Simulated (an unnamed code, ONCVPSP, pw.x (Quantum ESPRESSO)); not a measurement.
## W (Z = 74): does the ONCV potential hold in the solid?

W, optimised norm-conserving Vanderbilt (ONCV), made with ONCVPSP 4.0.1 (PBE, scalar-relativistic). Core [Kr] 4d10 4f14, reference 5s2 5p6 5d4 6s2. Waves: 5s+6s: rc 1.85 bohr, ncon 3, nbas 7, qcut 8.2 1/bohr, 2 projectors; 5p: rc 1.85 bohr, ncon 4, nbas 9, qcut 7.4 1/bohr, 1 projector; 5d: rc 2.30 bohr, ncon 3, nbas 7, qcut 5.9 1/bohr, 2 projectors, debl 0.8 Ha. Local part: polynomial inside 1.25 bohr (lpopt 5, dvloc0 0 Ha). Core correction: Teter function, fcfact 3.5, rcfact 1.25.

Atomic tests: cutoffs needed: 21 Ha and 25 Ha (the cutoffs (Ha) at which the residual kinetic energy of the hardest occupied pseudo-wave falls to 1 and 0.1 mHa per electron); ghost test: no bound ghost flagged; GHOST(+) flagged for s at 136.3 eV; largest excitation error: -3.5 meV (all-electron minus pseudo) for 5s2 5p6 5d4 6s1, out of 4 test configurations.

Crystal test: sc W in pw.x 7.5, no spin, 12³ k-points, Fermi–Dirac smearing 0.01 Ry, cutoffs 60/240 Ry. The reference is all-electron LAPW (unnamed code) with the same functional, mesh and smearing; V0 and B0 come from Birch–Murnaghan fits to the pressures at five volumes. Errors are pseudo minus all-electron; Δ is the rms difference of the E(V) curves that follow from these fits, minima aligned, over ±6 % about the mean V0. Mesh and smearing are coarse, so the numbers serve the comparison and aren't converged zero-temperature values; the lattice is a test structure that the element need not adopt.

| V (Å³/atom) | P all-electron (GPa) | P pseudo (GPa) |
| --- | --- | --- |
| 17.612 | 9.79 | 4.04 |
| 18.076 | 3.46 | -1.82 |
| 18.539 | -2.09 | -6.96 |
| 19.002 | -6.95 | -11.46 |
| 19.466 | -11.21 | -15.41 |

All-electron: a0 = 2.638 Å (V0 = 18.36 Å³/atom), B0 = 216.4 GPa.

Pseudopotential: mean pressure error (GPa): -4.92; a0 (Å): 2.617; a0 error (%): -0.79; B0 error (%): +2.3; Δ (meV/atom): 20.8. This is a poor potential for the solid.

At the middle volume, how do free energy and pressure move when the wave cutoff is lowered (ecutrho kept at four times it)?

| cutoff (Ry) | shift of F (meV/atom) | shift of P (GPa) |
| --- | --- | --- |
| 27 | +1348.5 | -34.51 |
| 36 | +260.6 | -10.67 |
| 48 | +15.7 | -0.96 |

The run at the middle volume (84 k-points, 8 iterations) took about 12 s on one core of a shared host (Intel(R) Xeon(R) Platinum 8259CL CPU @ 2.50GHz, 96 threads, 755 GiB, load 44).
